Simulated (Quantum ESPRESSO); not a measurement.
## BPt in Quantum ESPRESSO: convergence with SCF threshold

Input of the first run (SCF threshold 0.001 Ry); the others differ in this setting and in those tied to it:

The input pw.in:

```
&CONTROL
  calculation = 'scf'
  prefix = 'pwscf'
  outdir = './tmp'
  pseudo_dir = './pseudo'
  tprnfor = .true.
  tstress = .true.
  disk_io = 'nowf'
/
&SYSTEM
  ibrav = 0
  nat = 2
  ntyp = 2
  ecutwfc = 45
  ecutrho = 360
  nbnd = 16
  occupations = 'smearing'
  smearing = 'mv'
  degauss = 0.00367493
/
&ELECTRONS
  conv_thr = 0.001
  electron_maxstep = 120
  mixing_beta = 0.5
/
ATOMIC_SPECIES
B     10.8100 b_pbe_v1.4.uspp.F.UPF
Pt   195.0840 pt_pbe_v1.4.uspp.F.UPF
CELL_PARAMETERS angstrom
  -1.6113195500    1.6113195500    2.2516265200
   1.6113195500   -1.6113195500    2.2516265200
   1.6113195500    1.6113195500   -2.2516265200
ATOMIC_POSITIONS crystal
B      0.5361200000    0.5082160000   -0.0020460000
Pt     0.0244080000   -0.0417800000   -0.0023080000
K_POINTS automatic
10 10 10 0 0 0
```

Potentials or basis: GBRV 1.5 PBE.

Command:

```console
$ OMP_NUM_THREADS=1 pw.x -in pw.in > pw.out
```

The cell isn't the ideal one: atoms moved at random, drawn with an rms of 0.15 Å.

The cell was built by a generator and needn't be a form met in nature.

Hardware: 1 thread of AMD EPYC 9R45 96-Core Processor (Zen 5) (shared host).

```csv
SCF threshold,"energy less the tightest run, at zero smearing (meV/atom)",pressure (GPa),largest force (eV/Å),SCF cycles,CPU time (s),peak memory (GiB)
0.001 Ry,0.23,-1.53,0.163,5,19,0.2
0.0001 Ry,0.23,-1.53,0.163,5,19,0.2
1e-05 Ry,0.00,0.84,0.151,7,25,0.2
1e-06 Ry,0.00,0.84,0.151,7,26,0.2
1e-07 Ry,0.00,0.79,0.151,9,30,0.2
1e-08 Ry,0.00,0.73,0.151,10,33,0.21
1e-10 Ry,0.00,0.73,0.151,11,38,0.2
1e-12 Ry,0.00,0.73,0.151,13,43,0.2
```

Against the tightest run, the energy stays within 1 meV/atom from 0.001 Ry on; the pressure stays within 0.1 GPa from 1e-07 Ry on; the largest force stays within 0.005 eV/Å from 1e-05 Ry on. The tightest run that finished is the yardstick and may itself not be fully converged.

The run has no spin-orbit coupling, so splittings on Pt are missing.

The version of Quantum ESPRESSO was 7.5.
